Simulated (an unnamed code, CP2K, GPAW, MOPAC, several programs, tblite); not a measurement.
Be2TeO (ordering on wurtzite) from semi-empirical methods to plane-wave DFT

Be2TeO, ordered on the wurtzite lattice (P3m1) with 4 atoms a cell, relaxed with r2SCAN in the unnamed code, was computed with several methods. The symmetry is P3m1 (No. 156, trigonal); a = 3.491 Å, c = 5.507 Å in the conventional setting, 14.53 Å³ an atom. O is surrounded by 4 Be at 1.57–2.04 Å; Te is surrounded by 4 Be at 2.32–2.45 Å; Be is surrounded by 1 O at 1.57 Å and 3 Te at 2.32 Å; Be is surrounded by 3 O at 2.04 Å and 1 Te at 2.45 Å. Values at 0 K without nuclear motion; spin polarisation is off, and the phase may be a hypothetical one.

```yaml
crystal:
  lattice:
    - [3.49088, 0.00000, 0.00000]
    - [-1.74544, 3.02319, 0.00000]
    - [0.00000, 0.00000, 5.50699]
  atoms:
    - { symbol: O, position: [0.66667, 0.33333, 0.99262] }
    - { symbol: Te, position: [0.33333, 0.66667, 0.49754] }
    - { symbol: Be, position: [0.66667, 0.33333, 0.70665] }
    - { symbol: Be, position: [0.33333, 0.66667, 0.05319] }
```

Gaps and times are for a single point on this cell; volume and bulk modulus come from each method's own relaxation or energy curve at fixed shape, which is too stiff where a cell has free coordinates or axes. Times are rough, from shared hosts (Arm Neoverse N1), and each method has its own mesh and cell size. A double dagger marks a value from a curve with shape and coordinates held. A star marks a curve whose lowest point is an end point. PM6 (MOPAC), PM7 (MOPAC), GFN1-xTB (tblite), GFN2-xTB (tblite) treat a cluster of cells at its zone centre, which samples few k points: where these miss a band edge, the gap comes out too large for that reason alone. Gaps from k meshes are read at a limited set of points (mesh, symmetry points, PBE's band edges), so each method's own least gap may be somewhat smaller. xTB and the PM methods were fitted mostly to molecules, and can miss a solid's gap by electronvolts. Minimal bases can be far off for gaps. Curves at held shape can't give the bulk modulus of a layered or molecular crystal, so none is listed. d marks a direct gap, i an indirect one (no mark: not told apart), a dash a value that wasn't computed or didn't pass its checks.

```csv
method,kind,gap (eV),own volume (Å³/atom),bulk modulus (GPa),atoms computed,processor time
light PBE (260 eV and a coarse mesh),light plane-wave,overlap 0.52,–,–,4,2.5 s
PM7 (MOPAC),semi-empirical,7.66,14.94‡,–,72,–
PM6 (MOPAC),semi-empirical,4.47,–,–,72,–
GFN1-xTB (tblite),tight binding,0,15.39‡,–,72,–
GFN2-xTB (tblite),tight binding,0,16.18*‡,–,72,–
PBE/SZV (CP2K),small basis,overlap 0.45,–,–,4,–
PBE,semilocal,overlap 0.56,14.61,–,4,24 s
PBE/single zeta (GPAW),small basis,overlap 0.60,–,–,4,–
PBE/DZVP (CP2K),small basis,overlap 0.57,–,–,4,–
r2SCAN,semilocal,overlap 0.34,14.53,–,4,60 s
```

Volumes against r2SCAN's: PBE +0.5 %.

With PBE and r2SCAN the bands overlap or touch, or nearly. Semilocal functionals can close a real gap, so this doesn't show a metal; small gaps of other methods may in turn close between the points read or with spin-orbit coupling, and the solid may be a semimetal.

No spin-orbit coupling is included; it can move band edges with weight on the heavy atoms by tenths of an eV.
